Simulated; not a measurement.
A crystal relaxed with r2SCAN+rVV10 has space group R-3m:H (No. 166) and a = 4.251 Å, c = 20.679 Å.

| atom | site | x | y | z |
| --- | --- | --- | --- | --- |
| Xx | 3a | 0.0000 | 0.0000 | 0.0000 |
| I | 6c | 0.3333 | 0.6667 | 0.9170 |

The r2SCAN gap is indirect, 2.50 eV (k = (-0.005, 0.156, -0.161) to F), below the direct gap of 2.62 eV at F. The PBE gap is indirect, 2.07 eV (Γ–S₀ (0.50 of the way from Γ) to F), below the direct gap of 2.18 eV at F. The LDA gap is indirect, 1.87 eV (k = (-0.005, 0.156, -0.161) to F), below the direct gap of 1.98 eV at F. Meshes: r2SCAN 8×8×8, PBE 8×8×8, LDA 8×8×8.

**Question.** Which element is Xx?
A. Hg
B. Zn
C. Mg
D. Cd

**Answer.** D. Xx is Cd: CdI₂, CdCl2 type. Cd is surrounded by 6 I at 2.99 Å; I is surrounded by 3 Cd at 2.99 Å.

Note: simulated data, non-magnetic, for a generated structure that need not be the stable one.

No spin-orbit coupling is included; it can move band edges with weight on the heavy atoms by tenths of an eV.

Where an edge lies off the special points, it is a point of the mesh or the k point where a search put PBE's edge or least direct gap, reused for the other functionals, whose own edges may lie a little apart; PBE's own value is read along its path and can be a few hundredths of an eV high.

Coordinates of k points refer to the reciprocal vectors of the primitive cell of the runs.

Cost: 5 timed runs behind this (inputs of 3 atoms) took 7.2 to 73 s of wall time each (median 15 s), on 2 threads of Intel Xeon at 2.7 GHz. Among them: LDA single point, 7.2 s; PBE band structure, 11 s; r2SCAN single point, 15 s; r2SCAN+rVV10 relaxation, 73 s. This isn't a like-for-like benchmark. The hosts were shared with other jobs. The program was a development build.
